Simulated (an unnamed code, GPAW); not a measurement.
## A script for AlN (GLLB-SC)

These are simulated results from GPAW 26.7.0, not measurements. The cell was built from a prototype and was relaxed with r2SCAN in plane waves (unnamed code). It may be hypothetical. It is a single sheet, repeated along a and b, with vacuum along c. All runs are without spin polarisation.

The sheet's in-plane cell has a = 3.104 Å, b = 3.104 Å (γ = 120.0°), and its outermost atoms lie 0.00 Å apart along the normal. Al has 3 N at 1.79 Å; N has 3 Al at 1.79 Å.

GLLB-SC is a model potential. Its fundamental gap is the Kohn-Sham gap plus a derivative discontinuity, which the script evaluates at the band edges among the listed k points. Its total energy isn't variational and serves nothing here.

Input script:

```python
import json
from ase import Atoms
from gpaw import GPAW, PW, FermiDirac

atoms = Atoms(['Al', 'N'],
              cell=[[3.10423542, 0.0, 0.0], [-1.55211771, 2.68834673, 0.0], [0.0, 0.0, 24.6]],
              scaled_positions=[[0.333333333, 0.666666667, 0.333333333], [0.666666667, 0.333333333, 0.333333333]],
              pbc=True)
calc = GPAW(mode=PW(400), xc='GLLBSC', kpts={'size': (6, 6, 1), 'gamma': True},
            occupations=FermiDirac(0.02), maxiter=100, legacy_gpaw=True, txt='gpaw.txt')
atoms.calc = calc
res = {'energy': atoms.get_potential_energy(force_consistent=True)}
res['electrons'] = calc.get_number_of_electrons()
res['k'] = calc.get_ibz_k_points().tolist()
res['levels'] = [calc.get_eigenvalues(kpt=i).tolist() for i in range(len(res['k']))]
points = [[0.0, 0.0, 0.0], [0.5, 0.0, 0.0], [0.333333, 0.333333, 0.0]]
bands = calc.fixed_density(kpts=points, symmetry='off', nbands=round(res['electrons']) // 2 + 6, convergence={'bands': -2}, txt='bands.txt')
res['points'] = [bands.get_eigenvalues(kpt=i).tolist() for i in range(len(points))]
homo, lumo = bands.get_homo_lumo()
potential = calc.hamiltonian.xc.response.calculate_discontinuity_potential(homo, lumo)
res['discontinuity'] = bands.hamiltonian.xc.response.calculate_discontinuity(potential)
json.dump(res, open('results.json', 'w'))
print('free energy (eV):', round(res['energy'], 5))
```

Command: `python run.py`.

The log gpaw.txt, trimmed of paths, versions and times, then the last line on the terminal. An iter line gives the energy in eV and the logarithms of the changes of orbitals (plane waves alone) and density (c: converged):

```
___ ___ ___ _ _ _
 |   |   |_  | | | |

 | | | | | . | | | |

 |__ |  _|___|_____|  26.7.0
 |___|_|

Input parameters:
  kpts: {gamma: True,
         size: (6, 6, 1)}
  maxiter: 100
  mode: {ecut: 400.0,
         name: pw}
  occupations: {fixmagmom: False,
                name: fermi-dirac,
                width: 0.02}
  xc: GLLBSC

System changes: positions, numbers, cell, pbc, initial_charges, initial_magmoms

Initialize ...

species:
  Al:
    name:    Aluminium
    Z:       13.0
    valence: 3
    core:    10
    charge:  0.0  # [|e|]
    compensation charges:
      type: gauss
      rc: 0.34  # [Å]
      lmax: 2
    cutoffs:
      filter: 1.91  # [Å]
      core: 2.36  # [Å]
    projectors
    | kind |    occ | energy [eV] | rcut [Å] |

    |------|--------|-------------|----------|

    |   3s |  2.000 |      -7.950 |    1.085 |

    |   3p |  1.000 |      -3.225 |    1.085 |

    |    s |        |      19.261 |    1.085 |

    |    p |        |      23.986 |    1.085 |

    |    d |        |       0.000 |    1.085 |

    Using partial waves for Al as LCAO basis

  N:
    name:    Nitrogen
    Z:       7.0
    valence: 5
    core:    2
    charge:  0.0  # [|e|]
    compensation charges:
      type: gauss
      rc: 0.18  # [Å]
      lmax: 2
    cutoffs:
      filter: 1.11  # [Å]
      core: 0.96  # [Å]
    projectors
    | kind |    occ | energy [eV] | rcut [Å] |

    |------|--------|-------------|----------|

    |   2s |  2.000 |     -22.351 |    0.603 |

    |   2p |  3.000 |     -10.227 |    0.529 |

    |    s |        |       4.860 |    0.603 |

    |    p |        |      16.985 |    0.529 |

    |    d |        |       0.000 |    0.577 |

    Using partial waves for N as LCAO basis

Reference energy: -8065.364373  # eV

Spin-paired calculation

Convergence criteria:
 Maximum [total energy] change in last 3 cyles: 0.0005 eV / valence electron
 Maximum integral of absolute [dens]ity change: 0.0001 electrons / valence electron
 Maximum integral of absolute [eigenst]ate change: 4e-08 eV^2 / valence electron
 Maximum number of scf [iter]ations: 100
 (Square brackets indicate name in SCF output, whereas a 'c' in
 the SCF output indicates the quantity has converged.)

Symmetries present (total): 2

  ( 1  0  0)  (-1  0  0)
  ( 0  1  0)  ( 1  1  0)
  ( 0  0  1)  ( 0  0  1)

36 k-points: 6 x 6 x 1 Monkhorst-Pack grid + [1/12,1/12,0.000000]
13 k-points in the irreducible part of the Brillouin zone
       k-points in crystal coordinates                weights
   0:     0.00000000    0.00000000    0.00000000          1/36
   1:     0.00000000    0.16666667    0.00000000          2/36
   2:     0.00000000    0.33333333    0.00000000          2/36
   3:     0.00000000    0.50000000    0.00000000          1/36
   4:     0.16666667    0.00000000    0.00000000          4/36
   5:     0.16666667    0.16666667    0.00000000          4/36
   6:     0.16666667    0.50000000    0.00000000          4/36
   7:     0.33333333   -0.16666667    0.00000000          2/36
   8:     0.33333333    0.00000000    0.00000000          4/36
   9:     0.33333333    0.33333333    0.00000000          2/36
          ...
  12:     0.50000000    0.50000000    0.00000000          2/36

Wave functions: Plane wave expansion
  Cutoff energy: 400.000 eV
  Number of coefficients (min, max): 3669, 3765
  Pulay-stress correction: 0.000000 eV/Ang^3 (de/decut=0.000000)
  Using FFTW library
  ScaLapack parameters: grid=1x1, blocksize=None
  Wavefunction extrapolation:
    Improved wavefunction reuse through dual PAW basis

Occupation numbers: Fermi-Dirac:
  width: 0.0200  # eV

Eigensolver
   Davidson(niter=2)

Densities:
  Coarse grid: 15*15*120 grid
  Fine grid: 30*30*240 grid
  Total Charge: 0.000000

Density mixing:
  Method: separate
  Backend: msr1
  Linear mixing parameter: 0.05
  old densities: 10
  Width of damping distribution: 1.1
  Damping of long wavelength oscillations: 20

Hamiltonian:
  XC and Coulomb potentials evaluated on a 30*30*240 grid
  Using the GLLBSC Exchange-Correlation functional
  External potential:
    NoExternalPotential

XC parameters: GLLBSC functional being used consists of
  -----------------------------------------------------------------------
  | Weight | Module     | Description                                   |

  -----------------------------------------------------------------------
  |  1.000 | SCREENING  | GGA_X_PBE_SOL with 2 nearest neighbor stencil |

  |  1.000 | RESPONSE   | eps=0.0500 eV                                 |

  |  1.000 | XC         | GGA_C_PBE_SOL with 2 nearest neighbor stencil |

  -----------------------------------------------------------------------

Total number of cores used: 1

Number of atoms: 2
Number of atomic orbitals: 8
Number of bands in calculation: 8
Number of valence electrons: 8
Bands to converge: occupied

... initialized

Initializing position-dependent things.

Density initialized from atomic densities
Creating initial wave functions:
  8 bands from LCAO basis set
Positions:
   0 Al    -0.000000    1.792231    8.200000    ( 0.0000,  0.0000,  0.0000)
   1 N      1.552118    0.896116    8.200000    ( 0.0000,  0.0000,  0.0000)

Unit cell:
           periodic     x           y           z      points  spacing
  1. axis:    yes    3.104235    0.000000    0.000000    15     0.1792
  2. axis:    yes   -1.552118    2.688347    0.000000    15     0.1792
  3. axis:    yes    0.000000    0.000000   24.600000   120     0.2050

  Lengths:   3.104235   3.104235  24.600000
  Angles:   90.000000  90.000000 120.000000

Effective grid spacing dv^(1/3) = 0.1966

iter:   1   -17.872207
iter:   2   -16.897644   -1.60  -0.44
iter:   3   -12.007169   -0.20  -0.48
iter:   4   -12.255985   -1.87  -1.04
iter:   5   -12.613419   -1.10  -1.17
iter:   6   -12.144903   -1.65  -1.09
iter:   7   -12.070842   -2.36  -1.69
iter:   8   -12.072554   -3.23  -2.39
iter:   9   -12.069218c  -3.97  -2.93
iter:  10   -12.083616   -4.07  -2.85
iter:  11   -12.078055   -5.38  -3.08
iter:  12   -12.078214   -6.67  -4.10c
iter:  13   -12.078437c  -7.15  -4.41c
iter:  14   -12.078321c  -8.49c -4.35c

Converged after 14 iterations.

Energy contributions relative to reference atoms: (reference = -8065.364373)

Kinetic:        +14.084015
Potential:       -8.967320
External:        +0.000000
XC:             -17.158046
Entropy (-ST):   -0.000000
Local:           -0.036970
SIC:             +0.000000
--------------------------
Free energy:    -12.078321
Extrapolated:   -12.078321

GLLBSC response reference energy: -5.92363 eV (from HOMO)

Showing only first 2 kpts
 Kpt  Band  Eigenvalues  Occupancy
  0     2     -6.29695    2.00000
  0     3     -6.29660    2.00000
  0     4     -1.99766    0.00000
  0     5      1.02463    0.00000

  1     2     -7.51911    2.00000
  1     3     -6.49208    2.00000
  1     4     -1.06196    0.00000
  1     5      1.17816    0.00000

Fermi level: -5.18392

Gap: 3.926 eV
Transition (v -> c):
  (s=0, k=9, n=3, [0.33, 0.33, 0.00]) -> (s=0, k=0, n=4, [0.00, 0.00, 0.00])
Direct/indirect transitions are different
Direct gap: 4.299 eV
Transition at: (s=0, k=0, n=3, [0.00, 0.00, 0.00])

free energy (eV): -12.07832
```

The gap in the log is over the mesh alone; results.json adds the listed points. GLLB-SC gives a gap of 6.00 eV (3.926 eV Kohn-Sham over the listed points plus 2.075 eV discontinuity). On the same cell, plane-wave PBE (unnamed code, 12×12×1 k points and the special points) gives a gap of 2.97 eV and r2SCAN a gap of 3.47 eV; on shared hosts these took about 5.2 and 13 core-seconds on the 2-atom cell. Semilocal gaps usually lie below measured ones.
